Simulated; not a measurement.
# Ba$_{3}$In$_{2}$Br$_{2}$O$_{5}$: reading a single point

```
Ba In Br O
1.0
     0.00000    4.24249    0.00000
     4.24249    0.00000    0.00000
     2.12125    2.12125  -12.48391
Ba In Br O
3 2 2 5
Direct
  0.50000 0.50000 0.00000
  0.33860 0.33860 0.32280
  0.66140 0.66140 0.67720
  0.08220 0.08220 0.83560
  0.91780 0.91780 0.16440
  0.20530 0.20530 0.58940
  0.79470 0.79470 0.41060
  0.59400 0.09400 0.81200
  0.09400 0.59400 0.81200
  0.40600 0.90600 0.18800
  0.90600 0.40600 0.18800
  0.00000 0.00000 0.00000
```

Single point with r2SCAN, no spin polarisation. Cutoff 500 eV, PAW datasets, 6×6×6 Γ-centred k mesh, fermi-dirac filling (width 0.0781 eV).

(1) Which atom feels the largest force, and which way?

(2) What is the band gap?

(3) What does the stress say?

(4) Which orbitals make up the band edges?

Origin: a known structure type with other elements, at an estimated volume, so it need not be a known compound.

Answers

(1) The largest is on Ba2 (and as large on other atoms): 0.75 eV/Å, components (0.00, 0.00, 0.75). It makes 52° with the line to a nearest neighbour, O10 at 2.71 Å.

(2) The gap is 2.31 eV, indirect (the least direct gap found is 3.06 eV).

(3) The pressure is 3.9 GPa (compression positive), so with the atoms held at these fractions the cell would first expand.

(4) Within 0.7 eV of the edges, the states project mainly on O p (91 %) below the gap and on In s (50 %) and O s (17 %) above it.

The run behind this (12 atoms in its input) took 85 s (wall time) on one thread (processor not recorded). The program was a development build.
